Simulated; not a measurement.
## Kick test of a cell of Ni2N

The cell was found from a structure generator's guess, not taken from experiment.

The calculation used DFT PBE, scalar-relativistic, plane waves, PAW. Plane waves to 420 eV, a k mesh through Γ of 18×18×12 on the computed 3-atom cell and Gaussian smearing (0.10 eV); no spin polarisation.

The cell below (3 atoms, space group P-3m1 (No. 164)) is relaxed within its symmetry.

```
Ni N
1.0
     2.83962    0.00000    0.00000
    -1.41981    2.45918    0.00000
     0.00000    0.00000    4.10272
Ni N
2 1
Cartesian
  1.4198 0.8197 3.0481
  0.0000 1.6395 1.0546
  0.0000 0.0000 0.0000
```

For the test a repeat of it with 6 atoms (edges 2.84, 4.10, 4.92 Å) was strained at random (σ = 1.5 % a component), the atoms were moved at random (σ = 0.05 Å), and all was relaxed again on a coarse 8×6×4 mesh (in the run’s order of axes) with 0.20 eV smearing, with no symmetry imposed.

Trial moments died out on the coarse mesh, so the last step has no spin; another magnetic start might hold.

Question: What happens?

Answer: It returns, within 1 meV/atom of the unmoved cell on that mesh and with the same symmetry when read at 0.1 Å. So it is stable against the distortions that fit this cell and that this random move excites. Modes that don't fit the cell aren't tested.

Wall-clock times with 3 to 6 atoms in the input, where recorded: PBE single point (2 runs), 3.5 to 4.5 s each; PBE cell relaxation (2 runs), 32 to 67 s each. They ran on one thread of Intel Xeon 6975P-C (Granite Rapids). Each time covers all that its run computed. The hosts were shared, so the times are rough. The program was a development build.
